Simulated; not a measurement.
# LiTiO$_{2}$: single run

Input:

```yaml
crystal:
  lattice:
    - [0.7697967, -1.2645975, -2.43642475]
    - [4.5095111, 4.22552371, -2.43642475]
    - [5.2793078, 0.0, 0.0]
  atoms:
    - { symbol: Li, position: [0.0, 0.0, 0.0] }
    - { symbol: Li, position: [0.5, 0.5, 0.5] }
    - { symbol: Ti, position: [0.25, 0.25, 0.25], spin: -0.6 }
    - { symbol: Ti, position: [0.75, 0.75, 0.75], spin: 0.6 }
    - { symbol: O, position: [0.167, 0.611, 0.055] }
    - { symbol: O, position: [0.667, 0.111, 0.555] }
    - { symbol: O, position: [0.333, 0.889, 0.445] }
    - { symbol: O, position: [0.833, 0.389, 0.945] }
kpoints:
  mp_grid: { grid: [7, 7, 7], shift: [0, 0, 0] }
magnetization:
  spin_polarized: true
scf:
  occupations: { method: methfessel_paxton, width: 0.15 }
  convergence: { dr2_threshold: 1.0e-09 }
hamiltonian:
  pseudopotentials: { kind: paw }
  xc: r2scan
  hubbard:
    projectors: all-electron-ortho-atomic
    sites:
      - { species: Ti, l: d, u_eff: 4.64 }
      - { species: O, l: p, u_eff: 3.58 }
basis:
  ecutwfc: 500
output:
  forces: true
  stress: true
  eigenvalues: true
```

The command:

```bash
dft run input.yaml --threads 1 --pin off --max-ram 2560MiB --backend cpu --events-out ev --progress --plain --runs-dir out
```

Origin of the cell: a known structure type with other elements, at an estimated volume, so it need not be a known compound.

Output (shortened):

```
Warning: crystal.lattice misses the space group found at crystal.symmetry.tolerance 1.0e-5 in a digit that the deck types, which is why this is a warning: making the lattice exact moves one o […]
Warning: output.stress: scf.convergence.dr2_threshold = 1e-9 eV is looser than the 8e-10 eV advised for a printed stress (1e-10 eV for each atom of the cell: 8). What an SCF threshold leaves […]
Li: projections on atomic orbitals take those of the free atom 1s2 2s1, of charge +0.00 (hamiltonian.pseudopotentials.projection_atoms); the dataset's partial waves leave at most 8.9e-11 of a […]
Ti: projections on atomic orbitals take those of the free atom [Ne] 3s2 3p6 3d2 4s2, of charge +0.00 (hamiltonian.pseudopotentials.projection_atoms); the dataset's partial waves leave at most […]
O: projections on atomic orbitals take those of the free atom [He] 2s2 2p4, of charge +0.00 (hamiltonian.pseudopotentials.projection_atoms); the dataset's partial waves leave at most 1.9e-8 o […]
Pseudopotentials: kind: paw
Pseudopotential: Li, paw, valence charge 3, recommended cutoff 500 eV (meta_gga), Li.paw
Pseudopotential: Ti, paw, valence charge 12, recommended cutoff 500 eV (meta_gga), Ti.paw
Pseudopotential: O, paw, valence charge 6, recommended cutoff 500 eV (meta_gga), O.paw
Functional definition: r2SCAN
  exchange = r2scan_x(k0 = k0, k1 = k1, a1 = a1)
[… 18 lines left out …]
Starting moments: Σ|m| = 1.2 μB on 2 of 8 sites
Starting magnetic order: antiferromagnet; a translation exchanges its spin sublattices: spin-degenerate at every k-point
Functional: x = r2scan, c = r2scan; τ floored in thin density (d = 2e-4 eV/Å³)
SCF iter   1: F=—  HF=-7683.530269 eV  Δρ=4.51e-2  dr2=5.78e0  dr2_τ=3.15e-1  dr2_m=1.05e-1  M=0.000 μB ∫|m|=1.559 μB
SCF iter   2: F=—  HF=-7685.010777 eV  Δρ=3.40e-2  dr2=3.32e0  dr2_τ=2.39e-2  dr2_m=6.32e-2  M=0.000 μB ∫|m|=1.772 μB  defer=246  κ⁻¹=1.0e0(r=1)
SCF iter   3: F=—  HF=-7685.883781 eV  Δρ=1.82e-2  dr2=6.16e-1  dr2_τ=1.98e-2  dr2_m=4.36e-2  M=0.000 μB ∫|m|=1.867 μB  defer=245  κ⁻¹=2.0e-2(r=2)
SCF iter   4: F=—  HF=-7686.807424 eV  Δρ=1.14e-2  dr2=3.80e-1  dr2_τ=2.76e-3  dr2_m=1.36e-2  M=0.000 μB ∫|m|=1.919 μB  defer=228  κ⁻¹=1.6e-2(r=3)
SCF iter   5: F=—  HF=-7687.312546 eV  Δρ=6.07e-3  dr2=7.90e-2  dr2_τ=2.11e-3  dr2_m=1.06e-3  M=0.000 μB ∫|m|=1.929 μB  defer=227  κ⁻¹=2.8e-3(r=4)
SCF iter   6: F=—  HF=-7687.613949 eV  Δρ=3.13e-3  dr2=5.17e-2  dr2_τ=4.86e-4  dr2_m=6.36e-4  M=0.000 μB ∫|m|=1.942 μB  defer=227  κ⁻¹=1.5e-3(r=5)
SCF iter   7: F=—  HF=-7687.766239 eV  Δρ=2.94e-3  dr2=1.71e-2  dr2_τ=3.23e-4  dr2_m=1.12e-4  M=0.000 μB ∫|m|=1.944 μB  defer=227  κ⁻¹=3.7e-5(r=6)
SCF iter   8: F=—  HF=-7687.855447 eV  Δρ=3.26e-3  dr2=2.30e-2  dr2_τ=6.25e-4  dr2_m=6.12e-5  M=0.000 μB ∫|m|=1.948 μB  defer=239
SCF iter   9: F=—  HF=-7687.898294 eV  Δρ=1.88e-3  dr2=9.00e-3  dr2_τ=8.07e-5  dr2_m=1.21e-4  M=0.000 μB ∫|m|=1.950 μB  defer=239  κ⁻¹=1.0e0(r=1)
SCF iter  10: F=—  HF=-7687.944348 eV  Δρ=9.17e-4  dr2=1.75e-3  dr2_τ=2.54e-5  dr2_m=1.81e-4  M=0.000 μB ∫|m|=1.955 μB  defer=239  κ⁻¹=1.8e-2(r=2)
[… 11 lines left out …]
SCF iter  22: F=—  HF=-7687.946427 eV  S|Δr|=    0.00e0  Δρ=1.08e-4  dr2=5.87e-6  dr2_τ=1.07e-7  dr2_m=3.78e-6  M=0.000 μB ∫|m|=1.954 μB  defer=209  κ⁻¹=4.8e-3(r=2)
SCF iter  23: F=—  HF=-7687.946486 eV  S|Δr|=    0.00e0  Δρ=1.01e-4  dr2=4.95e-6  dr2_τ=9.43e-8  dr2_m=3.31e-6  M=0.000 μB ∫|m|=1.954 μB  defer=209  κ⁻¹=3.9e-3(r=3)
SCF iter  24: F=—  HF=-7687.946698 eV  S|Δr|=    0.00e0  Δρ=7.32e-5  dr2=4.95e-6  dr2_τ=6.03e-8  dr2_m=1.69e-6  M=0.000 μB ∫|m|=1.953 μB  defer=209  κ⁻¹=3.2e-3(r=4)
SCF iter  25: F=—  HF=-7687.946808 eV  S|Δr|=    0.00e0  Δρ=4.94e-5  dr2=4.11e-6  dr2_τ=2.85e-8  dr2_m=7.17e-7  M=0.000 μB ∫|m|=1.953 μB  defer=209  κ⁻¹=9.0e-4(r=5)
SCF iter  26: F=—  HF=-7687.946866 eV  S|Δr|=    0.00e0  Δρ=3.55e-5  dr2=1.79e-6  dr2_τ=2.46e-8  dr2_m=3.20e-7  M=0.000 μB ∫|m|=1.952 μB  defer=209  κ⁻¹=5.7e-4(r=6)
SCF iter  27: F=—  HF=-7687.946887 eV  S|Δr|=    0.00e0  Δρ=1.97e-5  dr2=2.80e-7  dr2_τ=9.23e-9  dr2_m=1.76e-7  M=0.000 μB ∫|m|=1.952 μB  defer=209  κ⁻¹=3.8e-4(r=7)
SCF iter  28: F=—  HF=-7687.946888 eV  S|Δr|=    0.00e0  Δρ=1.15e-5  dr2=7.03e-8  dr2_τ=4.08e-9  dr2_m=6.27e-8  M=0.000 μB ∫|m|=1.952 μB  defer=211  κ⁻¹=3.4e-4(r=8)
SCF iter  29: F=—  HF=-7687.946888 eV  S|Δr|=    0.00e0  Δρ=2.99e-6  dr2=4.83e-9  dr2_τ=2.60e-10  dr2_m=3.97e-9  M=0.000 μB ∫|m|=1.952 μB  defer=211  κ⁻¹=2.1e-4(r=8)
SCF iter  30: F=—  HF=-7687.946888 eV  S|Δr|=    0.00e0  Δρ=1.99e-6  dr2=2.03e-9  dr2_τ=1.11e-10  dr2_m=1.78e-9  M=0.000 μB ∫|m|=1.952 μB  defer=211  κ⁻¹=1.2e-4(r=8)
SCF iter  31: F=-7687.946888 eV  HF=-7687.946888 eV  S|Δr|=    0.00e0  Δρ=4.53e-7  dr2=1.43e-10  dr2_τ=5.96e-12  dr2_m=7.72e-11  M=0.000 μB ∫|m|=1.952 μB
SCF 3 converged in 2 iterations: F = -7687.946888 eV  dr2 = 1.90e-11
this state was not tested for a lower state beside it, because cold or Methfessel-Paxton smearing, or corrected tetrahedra, fill the levels in a way that the test cannot read (fill_not_monotonic; see scf.lower_state_search)
SCF converged after 31 iterations
Magnetization: 0.0000 μB (27.0000 up, 27.0000 down)
Absolute magnetization: 1.9426 μB (∫|ρ↑−ρ↓|, with the PAW one-centre terms)
Spin contamination: 0.9705 ħ² per cell (⟨S²⟩ above its minimum at these occupations)
Per-site moments (μB) at R_I (Å): [(-1.576e-17, 0.968826), (1.277e-17, 0.968826), (-0.606973, 0.760911), (0.606973, 0.760911), (0.013167, 0.760911), (-0.013167, 0.760911), (0.013167, 0.760911), (-0.013167, 0.760911)]
Free energy (F): -7687.946888 eV
Harris-Foulkes:  -7687.946888 eV  (|F-HF|=7.09e-11)
Internal energy: -7687.946888 eV  (E = F + TS)
E sigma→0 (E₀):  -7687.946888 eV
Fermi energy:    13.578068 eV
--- Per-component energies (eV) ---
  E_band       = -519.585080
  E_kinetic    = 1353.434211
  E_local      = -4565.606412  (includes V_loc(G=0)·N_el)
  E_nonlocal   = 141.464712
  E_hartree    = 1910.971323
  E_xc         = -516.524392
  E_vxc        = -740.684693  (∫ρ·V_xc dr)
  E_hubbard    = 10.383126  (on-site DFT+U / exact-exchange correction)
  E_vhub       = -27.897939  (the Hubbard potential's part of the band-sum identity)
  E_paw        = -2806.160655  (= ΣΔE_a)
  E_vpaw       = -550.030101  (= ΣTr[D̂ρ^β])
  E_aug_tail   = 0.004102  (compensation charges beyond the density's cutoff)
  E_vtau       = 47.788865  (kinetic-family band-sum trace: ∫τ·v_τ [+ j·A + Jᵃ·Aᵃ] dr)
  E_ewald      = -3215.278225
  E_core_change = -0.634678  (= ΣΔE_core)
  E_smearing   = 0.000000  (= −TS)
  Σ components = -7687.946888   (vs F -7687.946888, Δ=0.00e0)
--- Forces (eV/Å), atoms counted from 1 ---
  atom   1  Li    -0.000000     0.000000    -0.000000
  atom   2  Li     0.000000    -0.000000     0.000000
  atom   3  Ti     0.000000     0.000000     0.000000
  atom   4  Ti     0.000000     0.000000    -0.000000
  atom   5  O      8.482313     2.134757     1.571991
  atom   6  O      8.482313     2.134757     1.571991
  atom   7  O     -8.482313    -2.134757    -1.571991
  atom   8  O     -8.482313    -2.134757    -1.571991
  max |Σ_I F_I| component: 1.78e-15 eV/Å
--- Stress (GPa, compression-positive) ---
       49.450844     -15.700770      -8.205163
      -15.700751      93.936557      -1.183847
       -8.205172      -1.183853      99.235208
  P = ⅓ Tr σ = 80.8742 GPa (808.742 kbar)
Occupation matrices written to <dir>
```

Caveats: one start, so the magnetic state may not be the lowest; the SCF threshold is looser than advised for a stress; the given cell is far from equilibrium, with atoms too close or a volume far off.

Time: 11 min on 1 thread of AMD EPYC 7R43 64-Core Processor (Zen 3), with other jobs on the host, peak memory 2.2 GiB, from the program's own first density.
